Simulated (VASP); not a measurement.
The system is LiAlH4.

```
Li Al H
1.0
     3.32230    0.00000    0.00000
     0.00000    3.32230    0.00000
     0.00000    0.00000    5.77483
Li Al H
1 1 4
Cartesian
  1.6611 1.6611 2.8874
  0.0000 0.0000 0.0000
  0.0000 0.0000 4.0261
  1.6611 0.0000 0.0000
  0.0000 1.6611 0.0000
  0.0000 0.0000 1.7487
```

The cell was built by a generator and needn't be a form met in nature.

* Program: VASP 6.6.1
* Task: relaxation of cell and atoms
* Functional: RPBE
* Dispersion: D3
* Potentials or basis: VASP PAW PBE potentials, release 64 (Li_sv, Al, H)
* Cutoff: 600 eV
* k mesh: 6 × 6 × 4
* Occupations: fermi-dirac, width 0.05 eV
* Spin: no spin polarisation

At the start: pressure -1.4 GPa; volume 10.62 Å³/atom.

Q: Where does the relaxation end?

A: Over 7 steps the energy falls by 2.0 meV/atom and the volume is 10.22 Å³/atom (-3.8 %); space group P4/mmm (No. 123, to 0.05 Å).

Step by step:
| step | energy change (eV) | largest force (eV/Å) | pressure (GPa) | volume (Å³) |
| --- | --- | --- | --- | --- |
| 1 | 0.0000 | 0.0323 | -1.44 | 63.74 |
| 2 | -0.0067 | 0.0446 | -0.79 | 62.86 |
| 3 | -0.0090 | 0.1235 | -0.11 | 62.03 |
| 4 | -0.0106 | 0.0779 | -0.07 | 61.80 |
| 5 | -0.0117 | 0.0056 | 0.02 | 61.39 |
| 6 | -0.0119 | 0.0009 | 0.04 | 61.36 |
| 7 | -0.0120 | 0.0046 | 0.06 | 61.31 |

Final structure:
```xyz
6
Lattice="3.2950 0.0000 0.0000 0.0000 3.2950 0.0000 0.0000 0.0000 5.6475" Properties=species:S:1:pos:R:3 pbc="T T T"
Li    1.6475    1.6475    2.8237
Al    0.0000    0.0000    0.0000
H     0.0000    3.2950    3.9185
H     1.6475    0.0000    0.0000
H     0.0000    1.6475    0.0000
H     0.0000    0.0000    1.7290
```

Caveat: the cutoff is under 1.25 times the usual one of these potentials, so pressure, stress and relaxed cells hold a basis-set (Pulay) error; the PAW data sets were made with another functional, which shifts forces and pressure a little.

The RPBE+D3 cell relaxation behind this (6 atoms in its input) took 2.5 min on one MPI rank of Intel Xeon Platinum 8175M (Skylake/Cascade Lake). Command: `mpirun -np 1 vasp_std > vasp.out`. The host was shared with other jobs, which can slow a run.
